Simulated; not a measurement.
# MnO2 (element-swapped structure): how the settings move a relaxation, part 3 of 3

Aim: see which settings change the result for MnO2 (element-swapped structure), by how much, and at what cost.

Reference level DFT PBEsol, plane waves, PAW, scalar-relativistic, collinear spin. Earlier steps stand in the parts before.

**6. A further run, with the input changed**

The input, input.yaml:

```yaml
crystal:
  lattice:
    - [4.42282626, 0.0, 0.0]
    - [0.0, 4.42282626, 0.0]
    - [0.0, 0.0, 2.90735226]
  atoms:
    - { symbol: Mn, position: [0.0, 0.0, 0.0], spin: 2.2 }
    - { symbol: Mn, position: [0.5, 0.5, 0.5], spin: -2.2 }
    - { symbol: O, position: [0.304, 0.304, 0.0] }
    - { symbol: O, position: [0.696, 0.696, 0.0] }
    - { symbol: O, position: [0.804, 0.196, 0.5] }
    - { symbol: O, position: [0.196, 0.804, 0.5] }
kpoints:
  mp_grid: { grid: [4, 4, 6], shift: [0, 0, 0] }
magnetization:
  spin_polarized: true
scf:
  occupations: { method: fermi_dirac }
hamiltonian:
  pseudopotentials: { kind: paw }
  xc: pbesol
basis:
  ecutwfc: "250 eV"
output:
  forces: true
  stress: true
  eigenvalues: true
relax:
  max_steps: 40
  cell: {}
```

The run is started by

```bash
$ dft run input.yaml --threads 1 --pin off --max-ram 2560MiB --backend cpu --events-out ev --progress --plain --runs-dir out
```

The program printed:

```text
Warning: basis.ecutwfc = 250 eV is below the records' recommended 420 eV, and the density's cutoff is lower with it unless basis.ecutrho_ratio is high enough to keep the records' density cutoff: compare with a run at a higher cutoff
Warning: RAYON_NUM_THREADS=1 ignored (pool sized by the plan → 1); use --threads N
The last accepted step is kept in <dir> (removed where the run ends without a failure and the disk answers)
Engine: dft, aarch64-unknown-linux-gnu
Pseudopotentials: kind: paw
Pseudopotential: Mn, paw, valence charge 15, recommended cutoff 420 eV (normal), Mn.paw
Pseudopotential: O, paw, valence charge 6, recommended cutoff 420 eV (normal), O.paw
Functional definition: PBEsol
  exchange = pbesol_x
  correlation = pbesol_c
Crystal: 6 atoms, lattice volume = 56.872 Å³
Basis set: ecut = 250 eV, 507 PW (Γ), exchange–correlation on 48×48×30 points (8 copies of the dense FFT grid, shifted against one another)
Bands: 36, of which v1, the nominal top of the filled ones, is band 27 counted from 1 (26 counted from 0)
Symmetry: 8 space group operations
Space group: Cmmm (ITA 65), of the structure as read, at distance tolerance 3.8e-5 Å
Magnetic group: BNS 136.498 (UNI 1158), of the structure as read, at distance tolerance 3.8e-5 Å
k-points: 28 of 96
Non-local potential: Mn, projectors of the file, l = 0: 3, l = 1: 2, l = 2: 3, l = 3: 1
Non-local potential: O, projectors of the file, l = 0: 2, l = 1: 2, l = 2: 1
PAW form: soft (Blöchl's): semilocal exchange-correlation on the pseudo side does not see the compensation charge
PAW frozen core: Mn, regenerated for the run's functional, and the local potential with it (the file was generated under x = pbe(κ = 0.804, μ = 0.2195149727645171), c = pbe(β = 0.06672455060314922))
PAW frozen core: O, regenerated for the run's functional, and the local potential with it (the file was generated under x = pbe(κ = 0.804, μ = 0.2195149727645171), c = pbe(β = 0.06672455060314922))
PAW one-centre angular grid: Mn, 590 points (default); XC on 64 Gauss nodes
PAW one-centre angular grid: O, 110 points (default); XC on 64 Gauss nodes
Initial density: superposition of atomic densities (chi_scale 0.1, normalization cell, long waves kept (reshape's long-wave potential 0.00 eV rms))
Starting moments: Σ|m| = 4.4 μB on 2 of 6 sites
Starting magnetic order: altermagnet, d-wave, planar spin-momentum locking; spin-degenerate planes through Γ normal to [0 1 0], [1 0 0] of the run's lattice
Initial wavefunctions: pseudopotential atomic-orbital guess
Functional: x = pbesol(κ = 0.804, μ = 0.12345679012345678), c = pbesol(β = 0.046)
SCF iter   1: F=—  HF=-9970.783008 eV  |F-HF|=—  |Δ(HF+E_count)|=         —  Δρ=7.17e-2 (↑7.17e-2 ↓7.17e-2)  dr2=5.38e0  dr2_m=6.77e-1  M=-0.000 μB ∫|m|=4.714 μB  β_m=0.30  ethr=3.10e-3  ⟨swp⟩=5.2  Hψ=6780  notcnv=0  defer=1
Mixer restart at iter 1: flushing history
preconditioner: auto → Kerker (q_TF=auto, 2.705 Å⁻¹)  [metal: Δε(μ)=0.027 eV  Ē_g=10.608 eV  σ=0.100 eV  W_gap=0.07  n_scr=18 (ndim 8)  ℏωp=30.4 eV  f_vac=0.000  D(μ)=3.08/eV (n_scr^D=30)]
spin=Collinear: Kerker preconditioning applied to the charge; magnetization (m = ρ↑ − ρ↓) channel mixes plain (no charge-response kernel on spin).
SCF iter   2: F=—  HF=-9971.073328 eV  |F-HF|=—  |Δ(HF+E_count)|=   2.90e-1  Δρ=4.77e-2 (↑4.77e-2 ↓4.77e-2)  dr2=2.05e0  dr2_m=4.25e-1  M=-0.000 μB ∫|m|=4.835 μB  β_m=0.57  ethr=3.10e-3  ⟨swp⟩=2.2  Hψ=3077  notcnv=0  defer=8
SCF iter   3: F=—  HF=-9971.097507 eV  |F-HF|=—  |Δ(HF+E_count)|=   2.42e-2  Δρ=1.47e-2 (↑1.47e-2 ↓1.47e-2)  dr2=2.96e-1  dr2_m=6.01e-2  M=0.000 μB ∫|m|=5.122 μB  β_m=0.72  ethr=3.10e-3  ⟨swp⟩=2.1  Hψ=3364  notcnv=0  defer=8
SCF iter   4: F=—  HF=-9971.032994 eV  |F-HF|=—  |Δ(HF+E_count)|=         —  Δρ=1.10e-2 (↑1.10e-2 ↓1.10e-2)  dr2=1.39e-1  dr2_m=2.03e-2  M=0.000 μB ∫|m|=5.425 μB  β_m=0.72  ethr=5.49e-4  ⟨swp⟩=2.6  Hψ=3935  notcnv=0  defer=4
Mixer restart at iter 4: flushing history
SCF iter   5: F=—  HF=-9971.078088 eV  |F-HF|=—  |Δ(HF+E_count)|=   4.51e-2  Δρ=5.01e-3 (↑5.01e-3 ↓5.01e-3)  dr2=1.88e-2  dr2_m=6.79e-3  M=-0.000 μB ∫|m|=5.451 μB  β_m=0.69  ethr=2.57e-4  ⟨swp⟩=2.0  Hψ=3926  notcnv=0  defer=4
SCF iter   6: F=—  HF=-9971.072813 eV  |F-HF|=—  |Δ(HF+E_count)|=   5.28e-3  Δρ=2.85e-3 (↑2.85e-3 ↓2.85e-3)  dr2=1.03e-2  dr2_m=1.53e-3  M=0.000 μB ∫|m|=5.466 μB  β_m=0.78  ethr=3.48e-5  ⟨swp⟩=2.0  Hψ=4094  notcnv=0  defer=4
SCF iter   7: F=—  HF=-9971.074978 eV  |F-HF|=—  |Δ(HF+E_count)|=   2.17e-3  Δρ=7.46e-4 (↑7.46e-4 ↓7.45e-4)  dr2=6.57e-4  dr2_m=1.51e-4  M=0.000 μB ∫|m|=5.472 μB  β_m=0.87  ethr=1.90e-5  ⟨swp⟩=2.8  Hψ=3168  notcnv=0  defer=4
SCF iter   8: F=—  HF=-9971.075362 eV  |F-HF|=—  |Δ(HF+E_count)|=   3.84e-4  Δρ=2.36e-4 (↑2.35e-4 ↓2.36e-4)  dr2=1.39e-4  dr2_m=8.05e-6  M=0.000 μB ∫|m|=5.474 μB  β_m=0.94  ethr=1.22e-6  ⟨swp⟩=2.0  Hψ=2723  notcnv=0  defer=4
SCF iter   9: F=—  HF=-9971.075436 eV  |F-HF|=—  |Δ(HF+E_count)|=   7.46e-5  Δρ=1.70e-4 (↑1.70e-4 ↓1.67e-4)  dr2=4.35e-5  dr2_m=3.40e-6  M=0.000 μB ∫|m|=5.475 μB  β_m=0.97  ethr=2.58e-7  ⟨swp⟩=2.0  Hψ=2714  notcnv=0  defer=6
SCF iter  10: F=—  HF=-9971.075318 eV  |F-HF|=—  |Δ(HF+E_count)|=   1.18e-4  Δρ=3.12e-5 (↑3.12e-5 ↓2.92e-5)  dr2=1.52e-6  dr2_m=1.49e-8  M=-0.000 μB ∫|m|=5.475 μB  β_m=0.94  ethr=8.05e-8  ⟨swp⟩=2.0  Hψ=2839  notcnv=0  defer=6
SCF iter  11: F=—  HF=-9971.075318 eV  |F-HF|=—  |Δ(HF+E_count)|=   1.44e-7  Δρ=8.04e-6 (↑7.88e-6 ↓8.04e-6)  dr2=1.22e-7  dr2_m=1.44e-9  M=0.000 μB ∫|m|=5.475 μB  β_m=0.97  ethr=2.82e-9  ⟨swp⟩=2.0  Hψ=3344  notcnv=0  defer=6
SCF iter  12: F=—  HF=-9971.075318 eV  |F-HF|=—  |Δ(HF+E_count)|=   2.14e-8  Δρ=6.53e-6 (↑5.45e-6 ↓6.53e-6)  dr2=6.42e-8  dr2_m=5.46e-10  M=-0.000 μB ∫|m|=5.475 μB  β_m=0.80  ethr=2.26e-10  ⟨swp⟩=2.1  Hψ=2930  notcnv=0  defer=6
SCF iter  13: F=-9971.075318 eV  HF=-9971.075318 eV  |F-HF|=1.22e-9  |Δ(HF+E_count)|=   6.91e-9  Δρ=1.33e-6 (↑9.20e-7 ↓1.33e-6)  dr2=2.00e-9  dr2_m=1.99e-10  M=-0.000 μB ∫|m|=5.475 μB  ethr=1.19e-10  ⟨swp⟩=1.9  Hψ=5775  notcnv=0
SCF 1 converged in 13 iterations: F = -9971.075318 eV  dr2 = 2.00e-9
relax step   1: F+E_penalty+E_count = -9971.07531793 eV  Δ(F+E_penalty+E_count) = +0.000e0 eV  max|allowed force component| = 2.186e-1 eV/Å  Δτ_max = 0.0000 Å  P = -20.211 GPa  Ω = 56.872 Å³  (13 SCF iters, dr2 threshold 1.00e-7 eV, accepted)
[... from here on, the SCF cycles and remarks between the steps are left out, and one step in 2 is shown ...]
relax step   2: F+E_penalty+E_count = -9973.32548017 eV  Δ(F+E_penalty+E_count) = -2.250e0 eV  max|allowed force component| = 2.606e-2 eV/Å  Δτ_max = 0.0063 Å  P = +16.518 GPa  Ω = 54.240 Å³  energy of the carried Pulay correction = +2.226e0 eV  (10 SCF iters, dr2 threshold 6.00e-7 eV, accepted)
relax step   4: F+E_penalty+E_count = -9972.40012611 eV  Δ(F+E_penalty+E_count) = +1.424e-2 eV  max|allowed force component| = 5.729e-2 eV/Å  Δτ_max = 0.0025 Å  P = +0.130 GPa  Ω = 55.404 Å³  energy of the carried Pulay correction = +1.229e0 eV  (4 SCF iters, dr2 threshold 6.00e-7 eV, accepted)
relax step   6: F+E_penalty+E_count = -9971.30469312 eV  Δ(F+E_penalty+E_count) = +1.077e0 eV  max|allowed force component| = 3.131e-2 eV/Å  Δτ_max = 0.0000 Å  P = -13.582 GPa  Ω = 55.426 Å³  stress off target by 1.70e1 GPa  SCF on the basis re-selected at this cell (its energy is not comparable with the rows above)  (11 SCF iters)
relax step   8: F+E_penalty+E_count = -9972.46833417 eV  Δ(F+E_penalty+E_count) = -3.343e-1 eV  max|allowed force component| = 8.265e-3 eV/Å  Δτ_max = 0.0017 Å  P = -0.711 GPa  Ω = 54.091 Å³  energy of the carried Pulay correction = +1.101e0 eV  (9 SCF iters, dr2 threshold 6.00e-7 eV, accepted)
relax step  10: F+E_penalty+E_count = -9972.53049488 eV  Δ(F+E_penalty+E_count) = +5.514e-3 eV  max|allowed force component| = 1.930e-4 eV/Å  Δτ_max = 0.0000 Å  P = -0.006 GPa  Ω = 54.017 Å³  energy of the carried Pulay correction = +1.163e0 eV  (4 SCF iters, dr2 threshold 9.19e-8 eV, accepted)
relax step  12: F+E_penalty+E_count = -9971.93258156 eV  Δ(F+E_penalty+E_count) = -5.638e-1 eV  max|allowed force component| = 6.026e-3 eV/Å  Δτ_max = 0.0032 Å  P = -1.451 GPa  Ω = 53.373 Å³  energy of the carried Pulay correction = +5.460e-1 eV  (9 SCF iters, dr2 threshold 6.00e-7 eV, accepted)
relax step  14: F+E_penalty+E_count = -9971.34730862 eV  Δ(F+E_penalty+E_count) = +7.386e-1 eV  max|allowed force component| = 7.094e-3 eV/Å  Δτ_max = 0.0000 Å  P = -1.804 GPa  Ω = 53.191 Å³  stress off target by 3.39e0 GPa  SCF on the basis re-selected at this cell (its energy is not comparable with the rows above)  (11 SCF iters)
relax step  16: F+E_penalty+E_count = -9971.55008327 eV  Δ(F+E_penalty+E_count) = -1.038e-2 eV  max|allowed force component| = 2.707e-4 eV/Å  Δτ_max = 0.0001 Å  P = +0.001 GPa  Ω = 52.959 Å³  energy of the carried Pulay correction = +2.008e-1 eV  (7 SCF iters, dr2 threshold 4.40e-8 eV, accepted)
relax step  18: F+E_penalty+E_count = -9971.38389875 eV  Δ(F+E_penalty+E_count) = -3.313e-2 eV  max|allowed force component| = 1.149e-2 eV/Å  Δτ_max = 0.0009 Å  P = +0.072 GPa  Ω = 52.920 Å³  energy of the carried Pulay correction = +3.283e-2 eV  (7 SCF iters, dr2 threshold 6.00e-7 eV, accepted)
relax step  20: F+E_penalty+E_count = -9971.37077807 eV  Δ(F+E_penalty+E_count) = +8.744e-3 eV  max|allowed force component| = 8.263e-5 eV/Å  Δτ_max = 0.0000 Å  P = -0.156 GPa  Ω = 52.924 Å³  stress off target by 1.10e0 GPa  SCF on the basis re-selected at this cell (its energy is not comparable with the rows above)  (9 SCF iters)
relax step  22: F+E_penalty+E_count = -9971.38821246 eV  Δ(F+E_penalty+E_count) = -9.499e-4 eV  max|allowed force component| = 7.531e-4 eV/Å  Δτ_max = 0.0000 Å  P = -0.133 GPa  Ω = 52.904 Å³  stress off target by 7.39e-1 GPa  SCF on the basis re-selected at this cell (its energy is not comparable with the rows above)  (9 SCF iters)
relax step  24: F+E_penalty+E_count = -9971.38306646 eV  Δ(F+E_penalty+E_count) = +1.972e-2 eV  max|allowed force component| = 1.671e-3 eV/Å  Δτ_max = 0.0000 Å  P = +0.016 GPa  Ω = 52.885 Å³  stress off target by 6.10e-1 GPa  SCF on the basis re-selected at this cell (its energy is not comparable with the rows above)  (9 SCF iters)
relax step  26: F+E_penalty+E_count = -9971.34984186 eV  Δ(F+E_penalty+E_count) = +3.065e-2 eV  max|allowed force component| = 9.690e-3 eV/Å  Δτ_max = 0.0000 Å  P = +0.281 GPa  Ω = 52.886 Å³  stress off target by 4.91e-1 GPa  SCF on the basis re-selected at this cell (its energy is not comparable with the rows above)  (9 SCF iters)
relax step  28: F+E_penalty+E_count = -9971.33331658 eV  Δ(F+E_penalty+E_count) = -1.828e-2 eV  max|allowed force component| = 3.120e-3 eV/Å  Δτ_max = 0.0000 Å  P = +0.028 GPa  Ω = 52.904 Å³  energy of the carried Pulay correction = -1.659e-2 eV  (7 SCF iters, dr2 threshold 2.55e-7 eV, accepted)
relax step  30: F+E_penalty+E_count = -9971.41041559 eV  Δ(F+E_penalty+E_count) = -7.831e-2 eV  max|allowed force component| = 6.611e-3 eV/Å  Δτ_max = 0.0000 Å  P = -0.179 GPa  Ω = 52.905 Å³  stress off target by 2.24e-1 GPa  SCF on the basis re-selected at this cell (its energy is not comparable with the rows above)  (9 SCF iters)
relax step  32: F+E_penalty+E_count = -9971.40372266 eV  Δ(F+E_penalty+E_count) = +1.728e-2 eV  max|allowed force component| = 1.501e-3 eV/Å  Δτ_max = 0.0000 Å  P = -0.081 GPa  Ω = 52.893 Å³  stress off target by 1.31e-1 GPa  SCF on the basis re-selected at this cell (its energy is not comparable with the rows above)  (8 SCF iters)
relax step  34: F+E_penalty+E_count = -9971.40850087 eV  Δ(F+E_penalty+E_count) = -1.861e-9 eV  max|allowed force component| = 8.584e-5 eV/Å  Δτ_max = 0.0000 Å  P = -0.089 GPa  Ω = 52.888 Å³  stress off target by 1.39e-1 GPa  SCF on the basis re-selected at this cell (its energy is not comparable with the rows above)  (6 SCF iters)
relax step  36: F+E_penalty+E_count = -9971.33660479 eV  Δ(F+E_penalty+E_count) = +7.808e-2 eV  max|allowed force component| = 3.234e-3 eV/Å  Δτ_max = 0.0000 Å  P = +0.421 GPa  Ω = 52.882 Å³  stress off target by 5.95e-1 GPa  SCF on the basis re-selected at this cell (its energy is not comparable with the rows above)  (9 SCF iters)
relax step  38: F+E_penalty+E_count = -9971.40737064 eV  Δ(F+E_penalty+E_count) = -9.567e-2 eV  max|allowed force component| = 3.798e-3 eV/Å  Δτ_max = 0.0000 Å  P = -0.184 GPa  Ω = 52.909 Å³  stress off target by 2.16e-1 GPa  SCF on the basis re-selected at this cell (its energy is not comparable with the rows above)  (10 SCF iters)
relax step  40: F+E_penalty+E_count = -9971.40055131 eV  Δ(F+E_penalty+E_count) = +1.728e-2 eV  max|allowed force component| = 1.830e-3 eV/Å  Δτ_max = 0.0000 Å  P = -0.076 GPa  Ω = 52.897 Å³  stress off target by 1.24e-1 GPa  SCF on the basis re-selected at this cell (its energy is not comparable with the rows above)  (8 SCF iters)
[... 1 line left out ...]
Step failed. What follows is not a result of the run: it is the report of the last solve that finished, which converged after 8 SCF iterations.
Magnetization: -0.0000 μB (27.0000 up, 27.0000 down)
Absolute magnetization: 5.1868 μB (∫|ρ↑−ρ↓|, with the PAW one-centre terms)
Spin contamination: 2.4898 ħ² per cell (⟨S²⟩ above its minimum at these occupations)
Per-site moments (μB) at R_I (Å): [(2.1058046684893426, 0.764160328407266), (-2.1058045526741602, 0.7641598627908469), (-0.04582846219639589, 0.764159862790847), (-0.04582846219639575, 0.7641598627908469), (0.04582841028494953, 0.764160328407266), (0.045828410284949356, 0.764160328407266)]
Free energy (F): -9971.400551 eV
Harris-Foulkes:  -9971.400551 eV  (|F-HF|=9.09e-12)
Internal energy: -9971.346819 eV  (E = F + TS)
E sigma→0 (E₀):  -9971.373685 eV
Entropy (-TS):   -0.053732 eV (-8.955 meV/atom)
Fermi energy:    11.675113 eV
--- Per-component energies (eV) ---
  E_band       = -554.122134
  E_kinetic    = 1340.991031
  E_local      = -5343.889826  (includes V_loc(G=0)·N_el)
  E_nonlocal   = 656.719192
  E_hartree    = 2105.566675
  E_xc         = -526.496057
  E_vxc        = -676.439397  (∫ρ·V_xc dr)
  E_paw        = -3145.404669  (= ΣΔE_a)
  E_vpaw       = -742.687298  (= ΣTr[D̂ρ^β])
  E_aug_tail   = 0.050948  (compensation charges beyond the density's cutoff)
  E_ewald      = -5059.364565
  E_core_change = 0.480452  (= ΣΔE_core)
  E_smearing   = -0.053732  (= −TS)
  E_closure    = -0.000000  (closes the sum)
  Σ components = -9971.400551   (vs F -9971.400551, Δ=0.00e0)
--- Forces (eV/Å), atoms counted from 1 ---
  atom   1  Mn    -0.00000000    -0.00000000     0.00000000
  atom   2  Mn     0.00000000    -0.00000000     0.00000000
  atom   3  O     -0.00182990    -0.00182990     0.00000000
  atom   4  O      0.00182990     0.00182990     0.00000000
  atom   5  O     -0.00182935     0.00182935     0.00000000
  atom   6  O      0.00182935    -0.00182935     0.00000000
  max |Σ_I F_I| component: 0.00e0 eV/Å
--- Stress (GPa, compression-positive) ---
       -0.124053       0.000083       0.000000
        0.000083      -0.124053       0.000000
        0.000000       0.000000       0.019399
  P = ⅓ Tr σ = -0.0762 GPa (-0.762 kbar)
--- Band table (eV; the first three rows and the last of 56) ---
[... 4 lines left out ...]
End of that report.
this run last wrote the structure of step 40 to <dir>
Error: variable-cell relaxation did not converge after 40 `relax_step` rows, as none of its last 14 fresh-basis SCF(s) at a relaxed cell met both thresholds with a finite energy. The last misses `relax.cell.stress_tol`: largest allowed force component 1.83e-3 eV/Å (`relax.f_tol` 1.00e-2 eV/Å), stress off the target on the free part of the cell 1.24e-1 GPa (`relax.cell.stress_tol` 5.00e-2 GPa), F+E_penalty+E_count -9971.40055131 eV. The closest is row 40, whose structure comes with this error. Larger ratio of force or stress to its threshold at each such SCF whose figures are numbers: 340.243, 178.929, 67.777, 21.388, 21.912, 14.774, 12.195, 9.811, 4.477, 2.623, 2.784, 11.894, 4.318, 2.483. The dense FFT grid had 24×24×15 points at the cell where the steps before the first such SCF started and at every such SCF. After the last such SCF `relax.max_steps` ran out. If the threshold ratios fall while the rows' cell is stable, continue in a new run from this error's structure with a larger `relax.max_steps`. Ratios that fall only as the cell collapses won't converge, and for ratios that don't fall see `relax.cell`. Where this run's directory can be resumed (`checkpoint.write`), a resume goes on for up to `relax.max_steps` more
  cell:  # Å, volume = 52.8968 Å³
    - [4.341420214363606, -2.8002558896272915e-6, 0.0]
    - [-2.8002558896272915e-6, 4.341420214363606, 0.0]
    - [0.0, 0.0, 2.806506665694945]
  atoms:
    - { symbol: Mn, position: [2.949314899770946e-20, 2.981233892192709e-20, 0.0] }
    - { symbol: Mn, position: [0.5000000000000001, 0.5000000000000001, 0.5] }
    - { symbol: O, position: [0.3030180399405561, 0.3030180399405561, 0.0] }
    - { symbol: O, position: [0.696981960059444, 0.696981960059444, 0.0] }
    - { symbol: O, position: [0.8030180124431657, 0.19698198755683444, 0.5] }
    - { symbol: O, position: [0.19698198755683444, 0.8030180124431657, 0.5] }
```

Wall time 2.3 min (1 thread of Arm Neoverse V2, shared host); peak memory 0.32 GiB.

**7. What went wrong**

The relaxation ended unconverged: on a basis chosen afresh at the relaxed cell, the thresholds were not met. Its message: «variable-cell relaxation did not converge after 40 `relax_step` rows, as none of its last 14 fresh-basis SCF(s) at a relaxed cell met both thresholds with a finite energy. The last misses `relax.cell.stress_tol`: largest allowed force component 1.83e-3 eV/Å (`relax.f_tol` 1.00e-2 eV/Å) ...»

In the input, basis.ecutwfc is 250 eV. The basis is not complete enough for the result to survive a new choice of plane waves at the relaxed cell.

Fix: set basis.ecutwfc to 420.

**8. All runs together**

This closing draws on all 3 parts.

| run | ending | energy change | pressure (GPa) | abs. moment (μB) | force (eV/Å) | cycles | time |
| --- | --- | --- | --- | --- | --- | --- | --- |
| reference | converged | 0 | 0.0 | 5.24 | 0.00 | 75 | 59 s |
| 1: symmetry.detect false, hubbard.sites [{species: Mn, l: d, u_eff: 3.0}], hubbard.double_counting fll | converged | +721.1 meV/atom (U changed: no physical gain or loss) | 0.0 | 6.13 | 0.00 | 71 | 3.5 min |
| 2: xc pbe, ecutwfc 25.7 Ry, ecutrho_ratio 12 | converged | not comparable | 0.0 | 5.47 | 0.00 | 112 | 89 s |
| 3: f_tol 0.005, max_displacement 0.1 | converged | 0.0 meV/atom | 0.0 | 5.24 | 0.00 | 74 | 58 s |
| 4: ecutwfc 250 eV | not converged | - | - | - | - | 315 | 2.3 min |

«f_tol 0.005, max_displacement 0.1» leaves the energy as it was. Run 2 ran under the cutoff that the potentials recommend, as the log warns, so basis error is mixed into its values. A changed U is a change of model: its shifts are not errors of convergence. Of the variants the dearest is «symmetry.detect false, hubbard.sites [{species: Mn, l: d, u_eff: 3.0}], hubbard.double_counting fll» (3.5 min), the cheapest «f_tol 0.005, max_displacement 0.1» (58 s), on a shared host. 1 of the 4 altered inputs did not end normally.

Caveats on the reference run: its magnetic state comes from one start and may not be the lowest.
